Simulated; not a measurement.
All numbers below come from an electronic-structure code, DFT PBE, scalar-relativistic, plane waves, PAW. Settings: cutoff 420 eV, Γ-centred meshes spaced at most about 0.3 Å⁻¹, and about 0.25 Å⁻¹ or finer for metals (2π included), Gaussian smearing. No spin polarisation.

Temperature and zero-point effects are left out.

Question: Order these relaxed structures of Ga3PN2 by energy, lowest first, with the energy over the lowest of them.
A.

```
Ga P N
1.0
     2.86657    1.65501    3.95364
    -2.86657    1.65501    3.95364
     0.00000   -3.31003    3.95364
Ga P N
3 1 2
Direct
  0.00000 0.50000 0.00000
  0.50000 0.00000 0.00000
  0.00000 0.00000 0.50000
  0.00000 0.00000 0.00000
  0.74411 0.74411 0.74411
  0.25589 0.25589 0.25589
```

B.

```
Ga P N
1.0
     3.16447    0.00000    0.00000
    -1.58223    2.74051    0.00000
     0.00000    0.00000    8.38337
Ga P N
3 1 2
Direct
  0.00000 0.00000 0.50000
  0.66667 0.33333 0.79048
  0.33333 0.66667 0.20952
  0.00000 0.00000 0.00000
  0.66667 0.33333 0.35141
  0.33333 0.66667 0.64859
```

Answer: B (0 meV/atom), A (396 meV/atom). Forms: B P-3m1; A R-3m. Counting N or P atoms around Ga (for each partner element, those within 1.25 times its shortest distance or 1.15 times the sum of covalent radii, where it is the nearest in units of that sum or under 1.3): B has Ga 6; A has Ga 4. Both come from invented guesses. Even the lowest of the cells shown lies +0.18 eV/atom against the elements.

Cells relaxed within their symmetry can be saddle points. Some candidate types were left out of the draw beforehand, so a known form may be missing.
